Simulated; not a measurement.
## Polymorphs of SiSn5

Theory: DFT PBE, scalar-relativistic, plane waves, PAW. All cells share a 420 eV cutoff and Γ-centred k meshes spaced at most about 0.3 Å⁻¹ (about 0.25 or finer for metals, 2π included). No spin polarisation.

Energies over the elements count from the elements' standard structures at the same level, with no fitted energy shifts. The references include grey tin.

These are static total energies at zero pressure. Larger cells and other orderings weren't all tried, so the list isn't exhaustive. For metals, differences of a few meV/atom aren't resolved. The zero gap of P-3m1 may come from the functional, which often closes small gaps.

Invented guesses were relaxed alike, and ends that match in structure were merged. ΔE counts from the first row. Coordination counts Sn atoms around Si (those within 1.25 times the shortest such distance or 1.15 times the sum of covalent radii; a plus sign parts nearer from farther groups; the shortest distance is added where it is long for a bond). The ends were matched against large subsets of the Crystallography Open Database and the Materials Project, so a missing match doesn't prove that a structure is unreported.

```
 #                         reached from  type and space group  atoms  Å³/atom        coordination  ΔE (meV/atom)  gap on mesh (eV)  in databases
 1  a cell proposed by chemical analogy       P-3m1 (No. 164)     12     33.9                Si 1              0              0.00      no match
 2  a cell proposed by chemical analogy      P6/mmm (No. 191)      6     26.4     Si 8 from 3.0 Å             57              0.00      no match
 3  a cell proposed by chemical analogy       I-4m2 (No. 119)      6     26.4     Si 6 from 3.0 Å             62              0.00      no match
 4                   Mg5Cd type (P-6m2)       P-6m2 (No. 187)      6     25.9     Si 6 from 3.0 Å            100              0.00      no match
 5                   Mg5Cu type (P-62m)       P-62m (No. 189)      6     25.9    Si 12 from 3.3 Å            109              0.00      no match
 6                     Ti5Si type (R32)         R32 (No. 155)      6     25.9    Si 12 from 3.3 Å            124              0.00      no match
 7                          random cell        R-3m (No. 166)      6     27.0                Si 6            144              0.00      no match
 8                   Be5Pd type (F-43m)       F-43m (No. 216)      6     28.0    Si 16 from 3.6 Å            337              0.00      no match
 9                  LaZn5 type (P6/mmm)      P6/mmm (No. 191)      6     29.5  Si 6+12 from 3.4 Å            377              0.00      no match
10                          random cell      P6/mmm (No. 191)      6     43.8  Si 6+18 from 5.1 Å            705              0.00      no match
```

The lowest: Space group P-3m1 (No. 164), trigonal, a = 4.568 Å, c = 22.503 Å. Around Si lie 1 Sn at 2.64 Å and 3 Si at 2.70 Å; Sn on its first site has 1 Si at 2.64 Å and 3 Sn at 2.83 Å; Sn on its second site has 4 Sn at 2.83–2.86 Å; around Sn on its third site lie 4 Sn at 2.84–2.86 Å; around Sn on its fourth site lie 4 Sn at 2.84–2.87 Å; 1 more site not described. Its energy over the elements is +0.12 eV/atom. It can't be a ground state, since the elements alone are lower. An observed structure of this formula, if there is one, may be missing.

```cif
data_structure
_symmetry_space_group_name_H-M 'P-3m1'
_symmetry_Int_Tables_number 164
_cell_length_a 4.5684
_cell_length_b 4.5684
_cell_length_c 22.5031
_cell_angle_alpha 90.000
_cell_angle_beta 90.000
_cell_angle_gamma 120.000
_cell_volume 406.72
loop_
_atom_site_label
_atom_site_type_symbol
_atom_site_symmetry_multiplicity
_atom_site_Wyckoff_symbol
_atom_site_fract_x
_atom_site_fract_y
_atom_site_fract_z
_atom_site_occupancy
Si1 Si 2 d 0.33333 0.66667 0.01278 1
Sn1 Sn 2 d 0.33333 0.66667 0.12988 1
Sn2 Sn 2 c 0.00000 0.00000 0.82402 1
Sn3 Sn 2 c 0.00000 0.00000 0.69678 1
Sn4 Sn 2 d 0.66667 0.33333 0.34947 1
Sn5 Sn 2 d 0.66667 0.33333 0.47686 1
```

The second: Space group P6/mmm (No. 191), hexagonal, a = 5.499 Å, c = 6.053 Å. Si is surrounded by 8 Sn at 3.03–3.18 Å; Sn on a site of symmetry -6m2 is surrounded by 5 Sn at 3.03–3.18 Å and 3 Si at 3.18 Å; Sn on a second site of symmetry -6m2 has 8 Sn at 3.03–3.18 Å; Sn on a site of symmetry 6/mmm is surrounded by 2 Si at 3.03 Å and 6 Sn at 3.18 Å. Counting Sn atoms around Si, the first has Si 1 and the second has Si 8 from 3.0 Å. Cells relaxed within their symmetry can be saddle points. Some structure types and database cells were kept out of the candidates from the start, so a known form may be missing.
